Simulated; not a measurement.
Suppose Al2GaN3 takes space group Cmc2_1 (No. 36), with Al on 8b; Ga on 4a; N on 8b and 4a. The guess for Al2GaN3 was proposed by analogy with related compounds.

Level of theory: DFT PBE, scalar-relativistic, plane waves, PAW. Cutoff 420 eV, Γ-centred mesh, Gaussian smearing, no spin polarisation.

Formation energies are uncorrected and refer to the elements' standard structures at the same level (N₂ as a molecule).

Q: Which cell and coordinates does it relax to?

A:

Space group Cmc2_1 (No. 36). a = 9.473 Å, b = 5.466 Å, c = 5.103 Å, α = 90.00°, β = 90.00°, γ = 90.00°
```json
{"atom": "Al", "site": "8b", "symmetry": "1", "x": "0.6679", "y": "0.8343", "z": "0.0003"}
{"atom": "Ga", "site": "4a", "symmetry": "m..", "x": "0.0000", "y": "0.8309", "z": "0.0008"}
{"atom": "N", "site": "8b", "symmetry": "1", "x": "0.8288", "y": "0.6620", "z": "0.8750"}
{"atom": "N", "site": "4a", "symmetry": "m..", "x": "0.0000", "y": "0.1755", "z": "0.8886"}
```

Al is surrounded by 4 N at 1.90–1.91 Å; Ga has 4 N at 1.97–1.98 Å; N on a site of symmetry 1 has 3 Al at 1.90–1.91 Å and 1 Ga at 1.97 Å; around N on a site of symmetry m lie 2 Al at 1.90 Å and 2 Ga at 1.97–1.98 Å. Another local minimum with the same sites may exist.

Q: Where does its energy lie, and is it a metal?

A: The formation energy is −1.057 eV/atom and the gap on the 6×6×6 mesh of the 12-atom cell is 3.23 eV. It lies below the elements, which doesn't yet make it stable against other compounds or structures.

The last run used Gaussian smearing of 0.02 eV. Kohn–Sham gaps at this level usually fall short of measured ones. Symmetry constrained the relaxation, so the result can be a saddle point.

Timing: of two of the runs behind this (PBE cell relaxation; inputs of 12 atoms), the shorter took 47 s of wall time and the longer 4 min, on one thread of Arm Neoverse N1. Launch command: `dft run input.yaml --threads 1 --pin off --max-ram 2560MiB --backend cpu --events-out ev --progress --plain --runs-dir out`. The hosts were shared with other jobs. The program was a development build.
